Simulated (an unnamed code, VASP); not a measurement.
## Al3Ru2 in VASP and in the unnamed code

The input INCAR:

```
SYSTEM = Al3Ru2
PREC = Accurate
ENCUT = 520
EDIFF = 1E-6
ISMEAR = 0
SIGMA = 0.1
LREAL = .FALSE.
LASPH = .TRUE.
NELM = 100
ALGO = Fast
ISIF = 2
LWAVE = .FALSE.
LCHARG = .FALSE.
GGA = PE
NBANDS = 26
```

The input KPOINTS:

```
regular mesh
0
G
  4 4 4
  0 0 0
```

The input POSCAR:

```
Al3Ru2
1.0
    4.3356768800      0.0000000000      0.0000000000
    0.0000000000      4.3356768800      0.0000000000
    0.0000000000      0.0000000000      4.3356768800
Al Ru
3 2
Direct
    0.0000000000      0.5000000000      0.5000000000
    0.5000000000      0.0000000000      0.5000000000
    0.5000000000      0.5000000000      0.0000000000
    0.0000000000      0.0000000000      0.0000000000
    0.5000000000      0.5000000000      0.5000000000
```

Input for the unnamed code:

```yaml
crystal:
  lattice:
    - [4.33567688, 0.0, 0.0]
    - [0.0, 4.33567688, 0.0]
    - [0.0, 0.0, 4.33567688]
  atoms:
    - { symbol: Al, position: [0.0, 0.5, 0.5] }
    - { symbol: Al, position: [0.5, 0.0, 0.5] }
    - { symbol: Al, position: [0.5, 0.5, 0.0] }
    - { symbol: Ru, position: [0.0, 0.0, 0.0] }
    - { symbol: Ru, position: [0.5, 0.5, 0.5] }
basis:
  ecutwfc: 420
kpoints:
  mp_grid: { grid: [4, 4, 4] }
hamiltonian:
  xc: pbe
scf:
  occupations: { method: gaussian, width: 0.1 }
  lower_state_search: "off"
output:
  forces: true
  stress: true
  eigenvalues: true
```

Alike in both runs: task single point; functional PBE; k mesh 4 × 4 × 4; occupations gaussian, width 0.1 eV; no spin polarisation.

|  | VASP | unnamed code |
| --- | --- | --- |
| version | VASP 6.6.1 | unnamed code |
| potentials or method | VASP PAW PBE potentials, release 64 (Al, Ru_pv) | scalar-relativistic, plane waves, PAW |
| plane-wave cutoff (eV) | 520 | 420 |
| valence electrons in the cell | 37 | 41 |

|  | VASP | unnamed code | unnamed code less VASP |
| --- | --- | --- | --- |
| gap on the k mesh at the Fermi level (eV) | none | none | - |
| pressure (GPa) | 16.3 | 16.3 | -0.03 |

A gap of «none» marks a metal or a gap that the smearing closes. The two sets of potentials don't hold the same shells in valence.

Caveats: the k mesh is coarse (spacing up to 0.36 Å⁻¹), so the values aren't converged; so large a pressure means that the cell lies far from this level's equilibrium, or that cutoff or potentials fall short (VASP).

Time and hardware:

- unnamed code: 1.5 s of wall time on 1 thread of an Intel Xeon at 2.7 GHz, started by `dft run input.yaml --threads 1 --pin off --max-ram 2560MiB --backend cpu --events-out ev --progress --plain --runs-dir out`.

Each time is that of a single run on a host shared with other jobs, which can slow it. A run may also have computed things that aren't shown. The unnamed code was a development build. These times show the scale of the cost.
